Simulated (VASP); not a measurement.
A run of VASP 6.6.1 is set up as follows.

Contents of INCAR:

```
SYSTEM = SiS2
PREC = Accurate
ENCUT = 520
EDIFF = 1E-7
ISMEAR = 0
SIGMA = 0.1
LREAL = .FALSE.
LASPH = .TRUE.
NELM = 100
ALGO = Fast
ISIF = 2
LWAVE = .FALSE.
LCHARG = .FALSE.
LDIPOL = .TRUE.
IDIPOL = 3
DIPOL = 0.5 0.5 0.500
GGA = PE
NBANDS = 15
```

Contents of KPOINTS:

```
regular mesh
0
G
  6 6 1
  0 0 0
```

Contents of POSCAR:

```
SiS2
1.0
    5.7322700000      0.0000000000      0.0000000000
   -2.8661350000      4.9642910000      0.0000000000
    0.0000000000      0.0000000000     14.0000000000
Si S
1 2
Direct
    0.0000000000      0.0000000000      0.5000000000
    0.3333333300      0.6666666700      0.5000000000
    0.6666666700      0.3333333300      0.5000000000
```

Potentials or basis: VASP PAW PBE potentials, release 64 (Si, S).

Run with:

```sh
$ cat potpaw_PBE.64/Si/POTCAR potpaw_PBE.64/S/POTCAR > POTCAR
$ mpirun -np 1 vasp_std > vasp.out
```

**Question.** Predict the band gap on the k mesh.

**Answer.** None (metal or under the smearing width).

Run time: the PBE single point behind this (3 atoms in its input) needed 2.1 min of wall time on one MPI rank of Intel Xeon Platinum 8488C (Sapphire Rapids). The host was shared with other jobs.
